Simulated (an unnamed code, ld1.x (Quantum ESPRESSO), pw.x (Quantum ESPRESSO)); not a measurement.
From atom to crystal: PAW potential for lanthanum (La)

```json
{
 "Element": "La",
 "Generator": "ld1.x (Quantum ESPRESSO) 7.5",
 "Type": "PAW",
 "Functional": "PBE",
 "Relativity": "scalar-relativistic",
 "Frozen core": "[Kr] 4d10",
 "Valence charge": "11",
 "Reference configuration": "4f0 5s2 5p6 5d1 6s2 6p0",
 "Partial waves": "5s (bound): rcut 2.00, rcutus 2.30 bohr; 6s (bound): rcut 2.00, rcutus 2.30 bohr; 5p (bound): rcut 2.85, rcutus 3.35 bohr; 6p (bound, empty): rcut 2.85, rcutus 3.35 bohr; 5d (bound): rcut 2.35, rcutus 2.50 bohr; 5d channel at 3 Ry: rcut 2.35, rcutus 2.50 bohr; 4f (bound, empty): rcut 1.60, rcutus 2.15 bohr; 4f channel at 0.55 Ry: rcut 1.60, rcutus 2.15 bohr",
 "Local potential": "all-electron potential smoothed inside 2.45 bohr (lloc = -1)",
 "Core correction": "none",
 "Augmentation charge": "BESSEL, radius 1.65 bohr"
}
```

Crystal test: bcc La in pw.x 7.5, no spin, 11³ k-points, Fermi–Dirac smearing 0.01 Ry, cutoffs 40/400 Ry. The lattice is a test structure that the element need not adopt, and mesh and smearing are coarse.

pw.x input:

```
&control
  calculation='scf', prefix='x', pseudo_dir='./', outdir='./tmp', tstress=.true., disk_io='low'
/
&system
  ibrav=0, nat=1, ntyp=1, ecutwfc=40, ecutrho=400, nbnd=13,
  occupations='smearing', smearing='fd', degauss=0.01
/
&electrons
  conv_thr=1e-09, mixing_beta=0.4, electron_maxstep=70
/
ATOMIC_SPECIES
La 1.0 La.UPF
CELL_PARAMETERS angstrom
  -2.11439468 2.11439468 2.11439468
  2.11439468 -2.11439468 2.11439468
  2.11439468 2.11439468 -2.11439468
ATOMIC_POSITIONS crystal
La 0.0000 0.0000 0.0000
K_POINTS automatic
11 11 11 0 0 0
```

```bash
pw.x < La.scf.in > La.scf.out
```

**Question.** How does the run end?

**Answer.** Failed (cdiaghg: S matrix not positive definite). The atomic test gives a lowest overlap eigenvalue of -1.89 in the d channel. The ghost test of this file was not conclusive. Its overlap operator is not positive definite. Atomic configuration tests: test run stopped at test 3 of 7 (negative rho). The log shows:

```
Message from routine setup:
     using ibrav=0 with symmetry is DISCOURAGED, use correct ibrav instead
     lattice parameter (alat)  =       6.9206  a.u.
     unit-cell volume          =     255.1613 (a.u.)^3
     number of electrons       =        11.00
     number of Kohn-Sham states=           13
     kinetic-energy cutoff     =      40.0000  Ry
     charge density cutoff     =     400.0000  Ry
     scf convergence threshold =      1.0E-09
     Exchange-correlation= SLA  PW   PBX  PBC
     number of k points=    56  Fermi-Dirac smearing, width (Ry)=  0.0100
     iteration #  1     ecut=    40.00 Ry     beta= 0.40
     Error in routine cdiaghg (32):
     S matrix not positive definite
```
